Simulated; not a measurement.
Crystal: HgO.

```
Hg O
1.0
     3.24597    0.00000    0.00000
     0.00000    3.24597    0.00000
     0.00000    0.00000    3.24597
Hg O
1 1
Cartesian
  0.0000 0.0000 0.0000
  1.6230 1.6230 1.6230
```

The cell was built by a generator and needn't be a form met in nature.

* Program: an electronic-structure code
* Task: relaxation of cell and atoms
* Functional: HF
* Potentials or basis: built-in PAW
* Cutoff: 420 eV (not typed: the program's choice for these potentials)
* k mesh: 4 × 4 × 4
* Occupations: fermi-dirac, width 0.05 eV
* Spin: no spin polarisation

At the start: volume 17.10 Å³/atom.

Question: How do energy, volume and symmetry change on relaxing?

Answer: It ends after 8 steps and the volume is 13.25 Å³/atom (-22.5 %); space group Pm-3m (No. 221, to 0.05 Å).

Step by step:
| step | energy change (eV) | largest force (eV/Å) | volume (Å³) |
| --- | --- | --- | --- |
| 1 | 0.0000 | 0.0000 | 34.20 |
| 2 | -0.5482 | 0.0000 | 29.44 |
| 3 | -0.6547 | 0.0000 | 25.20 |
| 4 | -0.6846 | 0.0000 | 26.62 |
| 5 | -0.6850 | 0.0000 | 26.55 |
| 6 | -0.6568 | 0.0000 | 26.55 |
| 7 | -0.6571 | 0.0000 | 26.49 |
| 8 | -0.6571 | 0.0000 | 26.49 |

Final structure:
```cif
data_structure
_symmetry_space_group_name_H-M 'P 1'
_symmetry_Int_Tables_number 1
_cell_length_a 2.9811
_cell_length_b 2.9811
_cell_length_c 2.9811
_cell_angle_alpha 90.000
_cell_angle_beta 90.000
_cell_angle_gamma 90.000
_cell_volume 26.49
loop_
_atom_site_label
_atom_site_type_symbol
_atom_site_fract_x
_atom_site_fract_y
_atom_site_fract_z
_atom_site_occupancy
Hg1 Hg 0.00000 0.00000 0.00000 1
O1 O 0.50000 0.50000 0.50000 1
```

Caveat: the k mesh is coarse (spacing up to 0.48 Å⁻¹), so the values aren't converged, least of all with exact exchange; the volume moved by over 15 %; the plane-wave basis is chosen anew once the cell has moved, so the energies of steps on either side of that aren't comparable; the pressure holds a Pulay correction of +0.7 GPa for the finite cutoff; the PAW data sets come from PBE, with cores solved anew for the run's functional, which leaves a small shift of forces and pressure.

The HF cell relaxation behind this (2 atoms in its input) took 58 s of wall time on one NVIDIA H100 GPU, with 2 threads of AMD EPYC 7R13 (Zen 3). The host was shared, and the program was a development build.
